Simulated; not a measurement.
Level of theory: DFT PBE, scalar-relativistic, plane waves, PAW. All cells share a 420 eV cutoff and Γ-centred k meshes spaced about 0.3 Å⁻¹ or finer (0.25 for metals, 2π included). No spin polarisation in the final relaxations.

Temperature and zero-point effects are left out. All come from trial cells, and lower structures may exist.

Question: These unrelaxed guesses for GeBi5O are each relaxed within their symmetry. Order them by the energy at which they end, lowest first.
A.

Space group P4/nmm:1 (No. 129). a = 4.000 Å, b = 4.000 Å, c = 21.900 Å, α = 90.00°, β = 90.00°, γ = 90.00°
```tsv
atom	site	symmetry	x	y	z
Ge	2c	4mm	0.5000	0.0000	0.0530
Bi	2c	4mm	0.5000	0.0000	0.8660
Bi	2c	4mm	0.5000	0.0000	0.2160
Bi	2c	4mm	0.0000	0.5000	0.2970
Bi	2c	4mm	0.5000	0.0000	0.3780
Bi	2c	4mm	0.0000	0.5000	0.4590
O	2a	-4m2	0.0000	0.0000	0.0000
```

B.

Space group P3m1 (No. 156). a = 3.600 Å, b = 3.600 Å, c = 15.600 Å, α = 90.00°, β = 90.00°, γ = 120.00°
```json
{"atom": "Ge", "site": "1a", "symmetry": "3m.", "x": "0.0000", "y": "0.0000", "z": "0.0700"}
{"atom": "Bi", "site": "1c", "symmetry": "3m.", "x": "0.6667", "y": "0.3333", "z": "0.9150"}
{"atom": "Bi", "site": "1b", "symmetry": "3m.", "x": "0.3333", "y": "0.6667", "z": "0.7500"}
{"atom": "Bi", "site": "1a", "symmetry": "3m.", "x": "0.0000", "y": "0.0000", "z": "0.5800"}
{"atom": "Bi", "site": "1b", "symmetry": "3m.", "x": "0.3333", "y": "0.6667", "z": "0.2400"}
{"atom": "Bi", "site": "1c", "symmetry": "3m.", "x": "0.6667", "y": "0.3333", "z": "0.4100"}
{"atom": "O", "site": "1b", "symmetry": "3m.", "x": "0.3333", "y": "0.6667", "z": "0.0000"}
```

C.

Space group P4/nmm:1 (No. 129). a = 4.000 Å, b = 4.000 Å, c = 21.900 Å, α = 90.00°, β = 90.00°, γ = 90.00°
```json
{"atom": "Ge", "site": "2c", "symmetry": "4mm", "x": "0.5000", "y": "0.0000", "z": "0.5340"}
{"atom": "Bi", "site": "2c", "symmetry": "4mm", "x": "0.5000", "y": "0.0000", "z": "0.0570"}
{"atom": "Bi", "site": "2c", "symmetry": "4mm", "x": "0.0000", "y": "0.5000", "z": "0.7780"}
{"atom": "Bi", "site": "2c", "symmetry": "4mm", "x": "0.5000", "y": "0.0000", "z": "0.6970"}
{"atom": "Bi", "site": "2c", "symmetry": "4mm", "x": "0.0000", "y": "0.5000", "z": "0.6160"}
{"atom": "Bi", "site": "2c", "symmetry": "4mm", "x": "0.0000", "y": "0.5000", "z": "0.1400"}
{"atom": "O", "site": "2a", "symmetry": "-4m2", "x": "0.0000", "y": "0.0000", "z": "0.0000"}
```

Answer: A (ends in P4/nmm, 0 meV/atom), C (ends in P4/nmm, 43 meV/atom), B (ends in P3m1, 111 meV/atom).

These runs have no spin–orbit coupling, which can matter for Bi. Cells relaxed within their symmetry can be saddle points. Some types were kept out of the candidates beforehand, so the set may lack a known form.

Run times: 6 of the runs behind this (PBE cell relaxation; inputs of 7 to 14 atoms) needed 53 s to 22 min of wall time each (median 4.9 min), on one thread of Arm Neoverse V2. Launch command: `dft run input.yaml --threads 1 --pin off --max-ram 2560MiB --backend cpu --events-out ev --progress --plain --runs-dir out`. The hosts were shared with other jobs. The program was a development build.
